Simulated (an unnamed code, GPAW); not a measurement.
# benzoquinonedithiol between two Pd chains: relaxation, then transmission at several levels, part 2 of 4

How well does benzoquinonedithiol between two Pd chains conduct once its atoms have relaxed, and how much do cheaper levels lose?

GPAW 26.7.0 and the unnamed code; unnamed-code plane waves; relaxation of the junction with the lead ends held (the session's first sound run).

So far. Step 2 (Relaxation): The relaxation lowered the energy of the cell by 1.49 eV.

**3. Plane waves, PBE**

Plane waves give the reference curve, free of the bias of atom-centred orbitals.

This step: unnamed-code plane waves; Landauer transmission by layers, zero bias (unnamed code).

input.yaml

```yaml
crystal:
  lattice:
    - [11.8310036359, 0.0, 0.0]
    - [0.0, 9.0, 0.0]
    - [0.0, 0.0, 46.8873084144]
  atoms:
    - { symbol: Pd, position: [0.5, 0.5, 0.0266596664] }
    - { symbol: Pd, position: [0.5, 0.5, 0.0799789992] }
    - { symbol: Pd, position: [0.5, 0.5, 0.1332983319] }
    - { symbol: Pd, position: [0.5, 0.5, 0.1866176647] }
    - { symbol: Pd, position: [0.5, 0.5, 0.2399369975] }
    - { symbol: Pd, position: [0.5, 0.5, 0.2932563302] }
    - { symbol: Pd, position: [0.4774287643, 0.4995818269, 0.3473136373] }
    - { symbol: Pd, position: [0.5512706451, 0.5011846186, 0.4002707044] }
    - { symbol: S, position: [0.4207415353, 0.4997095445, 0.4344705979] }
    - { symbol: H, position: [0.6537551457, 0.501494838, 0.4628909557] }
    - { symbol: C, position: [0.4734731986, 0.5000186061, 0.4691414422] }
    - { symbol: C, position: [0.5838023489, 0.5009006023, 0.4780667917] }
    - { symbol: C, position: [0.3815482062, 0.4990112585, 0.4918145901] }
    - { symbol: O, position: [0.2808839663, 0.4979415738, 0.48523237] }
    - { symbol: O, position: [0.7190377892, 0.5016188707, 0.5147549616] }
    - { symbol: C, position: [0.6183579496, 0.5009365895, 0.5081436671] }
    - { symbol: C, position: [0.4161760866, 0.499511105, 0.521907783] }
    - { symbol: C, position: [0.526492427, 0.5004682023, 0.5308070051] }
    - { symbol: H, position: [0.3461874919, 0.4989314266, 0.5370742972] }
    - { symbol: S, position: [0.5793669247, 0.5010293494, 0.5654884092] }
    - { symbol: Pd, position: [0.4489440493, 0.501179102, 0.5997137503] }
    - { symbol: Pd, position: [0.5225333769, 0.4991614878, 0.6526856854] }
    - { symbol: Pd, position: [0.5, 0.5, 0.7067436698] }
    - { symbol: Pd, position: [0.5, 0.5, 0.7600630025] }
    - { symbol: Pd, position: [0.5, 0.5, 0.8133823353] }
    - { symbol: Pd, position: [0.5, 0.5, 0.8667016681] }
    - { symbol: Pd, position: [0.5, 0.5, 0.9200210008] }
    - { symbol: Pd, position: [0.5, 0.5, 0.9733403336] }
kpoints:
  mp_grid: { grid: [1, 1, 2] }
hamiltonian:
  xc: pbe
scf:
  occupations: { method: fermi_dirac, width: 0.1 }
output:
  transmission:
    leads: [[0, 1]]
    e_range: [-2, 2]
    de: 0.025
    kmesh: [1, 1]
    reduced_basis: true
  write_potential: true
  write_density: true
  volumetric_format: npy
  elf: true
```

On the command line:

```
dft run input.yaml --threads 4 --pin off --max-ram 8192MiB --backend cpu --events-out ev --progress --plain --runs-dir out
```

Numbers of over 12 decimals in the logs are rounded to 6 here.

The program printed:

```text
[...]
Crystal: 28 atoms, lattice volume = 4992.515 Å³
Basis set: ecut = 420 eV, 97469 PW (Γ)
Bands: 203, of which v1, the nominal top of the filled ones, is band 169 counted from 1 (168 counted from 0)
Symmetry: 1 space group operations
[...]
k-points: 2
[...]
SCF iter   1: F=—  HF=-115999.694818 eV  |F-HF|=—  |Δ(HF+E_count)|=         —  Δρ=6.57e-3  dr2=8.60e0  ethr=1.77e-3  ⟨swp⟩=11.5  Hψ=2368  notcnv=0  defer=10
[...]
SCF iter  15: F=-115999.277037 eV  HF=-115999.277037 eV  |F-HF|=9.24e-9  |Δ(HF+E_count)|=   1.41e-7  Δρ=6.39e-7  dr2=3.83e-8  ethr=2.96e-11  ⟨swp⟩=4.5  Hψ=842  notcnv=0
the search or the solves at the SCF's close seem to have found levels that the self-consistency loop had missed (the run counts 1). By its estimate they hold under 1e-12 electrons; where the run keeps them, the occupations were computed again with them
SCF 1 converged in 15 iterations: F = -115999.277037 eV  dr2 = 3.83e-8
[...]
transmission: 8 of 78 steps passed
transmission: 16 of 78 steps passed
[...]
transmission: 78 of 78 steps passed
WARN: The output density's exchange-correlation potential varies sharply where the density is thin. Do not read a vacuum level from v_tot or v_xc, or from such a field of the output density. On a cell that repeats whose density bears no net charge and no dipole along the vacuum's axis use v_es (v_loc + v_h of the components); under efield.dipole_correction with no amplitude use v_es + v_field, which holds any externa [...]
SCF converged after 15 iterations
Free energy (F): -115999.277037 eV
[...]
Internal energy: -115997.485838 eV  (E = F + TS)
E sigma→0 (E₀):  -115998.381437 eV
Entropy (-TS):   -1.791199 eV (-63.971 meV/atom)
Fermi energy:    -3.960132 eV
[...]
--- Band table (eV) ---
  k-point 0: bands = [... 165 lower, -4.1234, -4.0210, -3.9826, -3.9655, -3.9624, -3.9509, -3.8895, -3.8584, ... 30 higher]
  k-point 1: bands = [... 165 lower, -4.0918, -4.0295, -4.0177, -3.9657, -3.9628, -3.9275, -3.8839, -3.8568, ... 30 higher]
--- Transmission ---
  basis      : 929 plane waves across, 78 finite elements along
  points     : 1, standing for a mesh of 1 x 1
  filling    : by the input's occupations and mesh, since the crystals that have channels conduct as metals do. If one of these is a semiconductor, that mesh has misplaced its level
  energies   : 161 from -2.000000 to 2.000000 eV about the Fermi level, 0.025000 eV apart; the leads are filled to 0.000000 eV, and channels, transmission and decay are at 0.000000 eV
  crystal 0  : Pd1, at the sites [0, 1], period 2.5000 Å, over 30.00 Å; its Hamiltonian steps by up to 2.2 meV
    offset         : up to 0.0000 Å between an atom of the period and one for which it stands
    filled         : 10.7 meV under the level at which it is neutral
    channels       : 4.000000e0 a spin
    conductance    : 2.9024e14 S/m² at 300 K; may be off by some 0.0 % by where its bands' edges are placed, 0.1 % from the distance to neutral
  junction   : crystal 0 to crystal 0, 0.70 to 45.09 Å
    transmission   : 3.960313e-1 a spin
    conductance    : 3.2875e13 S/m² at 300 K (3.0711e13 on every other energy)
    error estimate : 6.6 % from the energy spacing and 0.0 % from band edges of the leads and from resonances (wavevectors taken as independent; lower de), 8.5 % from the steps of its leads' Hamiltonians or their offsets (lay more layers), 15.9 % from the distance to neutral
    resistance     : 2.6973e-2 Ω µm² beyond half of each lead's own
```

Run time: 3.2 h. Hardware: 4 threads of Arm Neoverse N1, shared host; peak memory 6.5 GiB.

The column dr2 measures how far the density is from self-consistency, as an energy; F and HF (Harris–Foulkes) agree once it is small.

Numbers from this step:

```
lead level                                              : 0 eV from the Fermi level
transmission at the Fermi level (one spin)              : 0.3960
open channels of the lead at the Fermi level (one spin) : 4
step of the potential along the lead                    : 2.2 meV
offset of the lead                                      : 0 Å
filling of the lead less its bulk value, in size        : 10.7 meV
conductance                                             : 0.4518 G₀
```

One spin. Table of transmission, zone mean by energy, zero at the Fermi level:

energy (eV), log10 transmission, zone mean and a bar from the least value:
```
   -2.000       -2.1 #################
   -1.875        0.0 #############################
   -1.800       -0.2 ############################
   -1.750        0.0 #############################
   -1.600       -0.7 ########################
   -1.400       -0.6 #########################
   -1.200       -0.5 ##########################
   -1.000       -1.2 ######################
   -0.800       -1.1 ######################
   -0.675        0.0 #############################
   -0.600       -0.5 ##########################
   -0.400       -0.4 ##########################
   -0.300        0.2 ##############################
   -0.200       -0.3 ###########################
   -0.025        0.0 ############################
    0.000       -0.4 ##########################
    0.200       -2.2 ################
    0.400       -2.5 ###############
    0.600       -2.7 #############
    0.800       -2.9 ############
    1.000       -3.1 ###########
    1.200       -3.3 ##########
    1.400       -3.7 ########
    1.600       -4.4 ####
    1.800       -5.1 
    2.000       -3.7 ########
```

One spin. The open channels, zone mean by energy, zero at the Fermi level:

| energy (eV) | open channels, zone mean |
| --- | --- |
| -2.000 | 3 |
| -1.900 | 3 |
| -1.800 | 3 |
| -1.700 | 3 |
| -1.600 | 3 |
| -1.500 | 3 |
| -1.400 | 3 |
| -1.300 | 3 |
| -1.200 | 3 |
| -1.100 | 5 |
| -1.000 | 5 |
| -0.900 | 5 |
| -0.800 | 5 |
| -0.700 | 5 |
| -0.600 | 5 |
| -0.500 | 4 |
| -0.400 | 4 |
| -0.300 | 4 |
| -0.200 | 4 |
| -0.100 | 4 |
| 0.000 | 4 |
| 0.100 | 4 |
| 0.200 | 1 |
| 0.300 | 1 |
| 0.400 | 1 |
| 0.500 | 1 |
| 0.600 | 1 |
| 0.700 | 1 |
| 0.800 | 1 |
| 0.900 | 1 |
| 1.000 | 1 |
| 1.100 | 1 |
| 1.200 | 1 |
| 1.300 | 1 |
| 1.400 | 1 |
| 1.500 | 1 |
| 1.600 | 1 |
| 1.700 | 1 |
| 1.800 | 1 |
| 1.900 | 1 |
| 2.000 | 1 |

Crystal 0, spin -, k parallel (0, 0); distinct values, listed up to 1.5 1/Å. Table of Im kz of the slowest decaying states by energy, zero at the Fermi level:

| energy (eV) | decay 1 (Å⁻¹) | decay 2 (Å⁻¹) | decay 3 (Å⁻¹) | decay 4 (Å⁻¹) |
| --- | --- | --- | --- | --- |
| -2.000 | 0.728 | 0.817 | 0.818 | 1.32 |
| -1.800 | 0.679 | 0.726 | 0.727 | 1.30 |
| -1.600 | 0.611 | 0.611 | 0.625 | 1.28 |
| -1.400 | 0.448 | 0.448 | 0.565 | 1.26 |
| -1.200 | 0.0141 | 0.0246 | 0.497 | 1.24 |
| -1.000 | 0.418 | 1.22 | 1.26 | 1.26 |
| -0.800 | 0.320 | 1.20 | 1.24 | 1.24 |
| -0.600 | 0.173 | 1.18 | 1.22 | 1.22 |
| -0.400 | 0.400 | 0.400 | 1.15 | 1.20 |
| -0.200 | 0.555 | 0.555 | 1.13 | 1.18 |
| 0.000 | 0.658 | 0.658 | 1.11 | 1.15 |
| 0.200 | 0.0872 | 0.0872 | 0.101 | 0.736 |
| 0.400 | 0.177 | 0.177 | 0.225 | 0.799 |
| 0.600 | 0.228 | 0.228 | 0.301 | 0.851 |
| 0.800 | 0.263 | 0.263 | 0.361 | 0.895 |
| 1.000 | 0.288 | 0.289 | 0.411 | 0.933 |
| 1.200 | 0.306 | 0.307 | 0.454 | 0.967 |
| 1.400 | 0.319 | 0.320 | 0.492 | 0.953 |
| 1.600 | 0.325 | 0.327 | 0.525 | 0.929 |
| 1.800 | 0.327 | 0.330 | 0.555 | 0.906 |
| 2.000 | 0.324 | 0.327 | 0.581 | 0.884 |

Crystal 0, spin -, k parallel (0, 0). Table of Re kz of states that move upwards by energy, zero at the Fermi level:

| energy (eV) | channel 1 (Å⁻¹) | channel 2 (Å⁻¹) | channel 3 (Å⁻¹) | channel 4 (Å⁻¹) | channel 5 (Å⁻¹) |
| --- | --- | --- | --- | --- | --- |
| -2.0000 | -0.780 | -0.780 | 0.603 | - | - |
| -1.7500 | -0.694 | -0.694 | 0.646 | - | - |
| -1.5000 | -0.615 | -0.615 | 0.689 | - | - |
| -1.2500 | -0.541 | -0.541 | 0.735 | - | - |
| -1.0000 | -0.470 | -0.470 | 0.493 | 0.494 | 0.783 |
| -0.7500 | -0.398 | -0.398 | 0.826 | 0.826 | 0.837 |
| -0.5000 | -0.324 | -0.324 | 0.0774 | 0.899 | - |
| -0.2500 | -0.243 | -0.243 | 0.308 | 0.975 | - |
| 0.0000 | -0.141 | -0.140 | 0.425 | 1.08 | - |
| 0.2500 | 0.513 | - | - | - | - |
| 0.5000 | 0.584 | - | - | - | - |
| 0.7500 | 0.644 | - | - | - | - |
| 1.0000 | 0.695 | - | - | - | - |
| 1.2500 | 0.740 | - | - | - | - |
| 1.5000 | 0.781 | - | - | - | - |
| 1.7500 | 0.818 | - | - | - | - |
| 2.0000 | 0.853 | - | - | - | - |

The electrostatic potential energy of an electron (with the applied field's), less the Fermi level, planar mean oscillates, so the rows of the table below give means over windows of 2.49 Å about each position, cut where the curve ends. Its first 14 maxima inside the range that stand out by 2 % of the span (Å: eV): 2.5: 5.11, 5.0: 5.11, 7.5: 5.11, 10.0: 5.11, 12.5: 5.13, 15.1: 5.12, 17.6: 5.12, 19.6: 4.85, 21.2: 5.26, 23.4: 4.54, 25.6: 5.26, 27.3: 4.86, 29.3: 5.12, 31.8: 5.12. Its first 14 minima: 1.3: 3.88, 3.8: 3.87, 6.3: 3.87, 8.8: 3.87, 11.3: 3.88, 13.8: 3.87, 16.3: 3.88, 18.8: 4.02, 20.2: 4.61, 22.7: 3.84, 24.2: 3.84, 26.7: 4.61, 28.1: 4.02, 30.6: 3.88.

Electrostatic potential energy of an electron (with the applied field's), less the Fermi level, planar mean against z; means over each step:

z (Å), electrostatic potential energy of an electron (with the applied field's), less the Fermi level, planar mean (eV) and a bar from the least value:
```
     1.25       4.53 ###################
     3.74       4.53 ###################
     6.23       4.53 ###################
     8.71       4.53 ###################
    11.21       4.54 ###################
    13.70       4.54 ###################
    16.19       4.54 ###################
    18.68       4.59 #####################
    21.17       4.69 #########################
    23.66       4.08 
    26.15       4.81 ##############################
    28.64       4.62 ######################
    31.13       4.55 ###################
    33.62       4.55 ###################
    36.10       4.54 ###################
    38.59       4.53 ###################
    41.09       4.54 ###################
    43.58       4.53 ###################
    46.07       4.38 ############
```

The valence density, planar mean oscillates, so the rows of the table below give means over windows of 2.49 Å about each position, cut where the curve ends. Its first 14 maxima inside the range that stand out by 2 % of the span (Å: e/Å³): 1.3: 0.159, 3.8: 0.159, 6.3: 0.160, 8.8: 0.160, 11.3: 0.161, 13.8: 0.160, 16.3: 0.160, 18.8: 0.162, 22.7: 0.121, 24.2: 0.121, 28.1: 0.162, 30.6: 0.160, 33.1: 0.160, 35.6: 0.161. Its first 14 minima: 2.5: 0.0113, 5.0: 0.0113, 7.5: 0.0113, 10.0: 0.0113, 12.5: 0.0114, 15.1: 0.0109, 17.6: 0.0106, 21.1: 0.0292, 23.4: 0.0743, 25.8: 0.0292, 29.3: 0.0106, 31.8: 0.0109, 34.4: 0.0114, 36.9: 0.0113.

The valence density, planar mean by z; means over each step:

z (Å), valence density, planar mean (e/Å³) and a bar from the least value:
```
     1.25      0.068 ##############
     3.74      0.068 ##############
     6.23      0.068 ##############
     8.71      0.068 ##############
    11.21      0.068 ##############
    13.70      0.068 ##############
    16.19      0.068 ##############
    18.68      0.073 ################
    21.17      0.047 ####
    23.66      0.101 ##############################
    26.15      0.039 
    28.64      0.069 ###############
    31.13      0.067 ##############
    33.62      0.068 ##############
    36.10      0.068 ##############
    38.59      0.068 ##############
    41.09      0.068 ##############
    43.58      0.068 ##############
    46.07      0.084 ######################
```

ELF in the ca plane at fractional y = 0.498, with atoms of Pd and S and H and C and O within 0.2 Å of it. It is the smooth field of the valence electrons, not physical close to the nuclei.

Values in units of 1e-1, 13 rows by 16 columns, each cell a mean:
```
0.0 0.0 0.0 0.0 0.0 0.0 0.0 0.0 0.0 0.0 0.0 0.0 0.0 0.0 0.0 0.0
0.0 0.0 0.0 0.0 0.0 0.0 0.0 0.0 0.1 0.9 0.9 0.3 0.0 0.0 0.0 0.0
0.1 0.0 0.0 0.0 0.1 0.1 0.0 0.4 0.2 5.1 6.8 3.7 0.1 0.3 0.0 0.0
0.4 0.3 0.2 0.1 0.4 0.8 0.2 6.1 4.1 4.8 7.1 5.7 2.8 4.7 0.4 0.1
1.2 0.9 1.1 0.6 1.4 2.7 0.6 7.4 8.3 5.3 5.4 2.2 7.6 8.1 1.3 0.5
3.5 1.8 3.0 2.2 4.0 4.5 1.8 2.5 5.4 6.4 7.0 6.0 4.7 6.1 2.4 1.6
4.4 2.8 4.5 3.4 3.6 4.1 6.1 6.3 5.3 2.7 5.1 5.7 5.0 4.7 4.5 2.9
2.9 2.0 4.2 2.4 1.5 4.3 4.5 6.3 6.5 5.9 5.6 6.4 1.3 2.8 4.7 2.2
1.0 0.8 1.3 0.8 0.2 3.6 8.9 4.1 4.6 5.7 4.5 9.8 3.9 1.1 2.1 0.4
0.3 0.2 0.4 0.2 0.0 1.2 3.6 1.5 8.1 7.6 2.3 5.1 2.0 0.3 0.5 0.1
0.0 0.0 0.1 0.0 0.0 0.1 0.1 0.6 4.1 5.6 2.2 0.1 0.1 0.0 0.1 0.0
0.0 0.0 0.0 0.0 0.0 0.0 0.0 0.0 0.2 0.5 0.3 0.0 0.0 0.0 0.0 0.0
0.0 0.0 0.0 0.0 0.0 0.0 0.0 0.0 0.0 0.0 0.0 0.0 0.0 0.0 0.0 0.0
```
Columns run along c (16.0 Å, from fractional 0.30 to 0.64 of the cell), rows up along a (11.8 Å). Atoms in or near the plane, at fractional coordinates: Pd at (0.35, 0.48), Pd at (0.40, 0.55), S at (0.43, 0.42), H at (0.46, 0.65), C at (0.47, 0.47), C at (0.48, 0.58), C at (0.49, 0.38), O at (0.49, 0.28), O at (0.51, 0.72), C at (0.51, 0.62), C at (0.52, 0.42), C at (0.53, 0.53), H at (0.54, 0.35), S at (0.57, 0.58) and more.

Electrostatic potential energy in the ca plane at fractional y = 0.498, with atoms of Pd and S and H and C and O within 0.2 Å of it. With pseudopotentials it is smooth inside the atoms' cores, unlike the true potential.

Values in eV, 13 rows by 16 columns, each cell a mean:
```
  1   1   1   1   2   2   2   2   2   2   2   2   2   2   2   1
  1   1   1   1   1   2   2   2   3   3   3   2   2   2   2   1
  1   1   1   1   1   1   1   2   3  -2   2   3   2   2   2   1
  1   1   1   0   0   1   0  -2   0 -40  -9   2   2   2   1   1
  1   1   0  -5 -10  -1  -3 -28 -17 -45  -5 -12 -15   0   1  -1
 -3  -9  -6 -26 -51  -8  -1 -31 -31 -28 -32 -31 -33  -4  -1 -22
-12 -48 -32 -13 -30 -18 -15 -46 -11 -11 -39 -10 -13 -40 -18 -28
 -3 -25 -15   0  -3 -33 -30 -22 -37 -35 -33  -1  -7 -45 -22  -3
  1   0   0   1   1  -8  -6  -5 -43 -10 -23  -3   0  -4  -3   0
  1   1   1   1   2   2   2  -7 -34   1   0   0   1   1   1   1
  1   1   1   2   2   2   3   3   2   3   2   1   1   1   1   1
  1   1   1   2   2   2   2   3   3   3   2   2   2   1   1   1
  1   1   1   2   2   2   2   2   2   2   2   2   2   2   2   1
```
Columns run along c (16.0 Å, from fractional 0.31 to 0.65 of the cell; values clipped at the 3rd and 97th percentile), rows up along a (11.8 Å). Atoms in or near the plane, at fractional coordinates: Pd at (0.35, 0.48), Pd at (0.40, 0.55), S at (0.43, 0.42), H at (0.46, 0.65), C at (0.47, 0.47), C at (0.48, 0.58), C at (0.49, 0.38), O at (0.49, 0.28), O at (0.51, 0.72), C at (0.51, 0.62), C at (0.52, 0.42), C at (0.53, 0.53), H at (0.54, 0.35), S at (0.57, 0.58) and more.

Valence density in the ca plane at fractional y = 0.498, with atoms of Pd and S and H and C and O within 0.2 Å of it. It is the smooth field of the valence electrons, not physical close to the nuclei.

Ten steps, logarithmic in the rise over the least value, from '0' (0 e/Å³) to '9' (13 e/Å³), each cell a mean:
```
00000000000000000000000000000000000000000000
00000000000000000000000000000000000000000000
00000000000000000000000000000000000000000000
00000000000000000000000000000000000000000000
00000000000000000000000012221000000000000000
00000000000000000000000135663100000000000000
00000000000000000001100147885200000000000000
00000000000000000013422246764211221100000000
00000000012442100024554455642123444210000001
10011111136886310013555555554334434321000124
32235532258998421113565434455555444432211268
43479974347986433234564322356544444456642369
43589985223444444445554323456432223689973347
22368863111123443454555545555421012689973223
11123321000012444432345555555531001357631000
00000000000001234321246654345531000122210000
00000000000000011101368753112210000000000000
00000000000000000001368852000000000000000000
00000000000000000000134431000000000000000000
00000000000000000000001100000000000000000000
00000000000000000000000000000000000000000000
00000000000000000000000000000000000000000000
00000000000000000000000000000000000000000000
00000000000000000000000000000000000000000000
```
Columns run along c (16.0 Å, from fractional 0.31 to 0.65 of the cell), rows up along a (11.8 Å). Atoms in or near the plane, at fractional coordinates: Pd at (0.35, 0.48), Pd at (0.40, 0.55), S at (0.43, 0.42), H at (0.46, 0.65), C at (0.47, 0.47), C at (0.48, 0.58), C at (0.49, 0.38), O at (0.49, 0.28), O at (0.51, 0.72), C at (0.51, 0.62), C at (0.52, 0.42), C at (0.53, 0.53), H at (0.54, 0.35), S at (0.57, 0.58) and more.

The largest of the program's own error estimates on the conductance is 16 %. T at the Fermi level is 0.396 of 4 open channels a spin.

(Part 2 of 4 ends here.)

[Logs are printed without paths, hosts, clocks, repeated set-up lines and the standing remarks that a program may print on its own settings, such as how far it seeks lower states.]

[Hosts, paths, dates, database ids (printed as entryN), source tags and the programs' standing remarks are cut or masked in the printed files.]
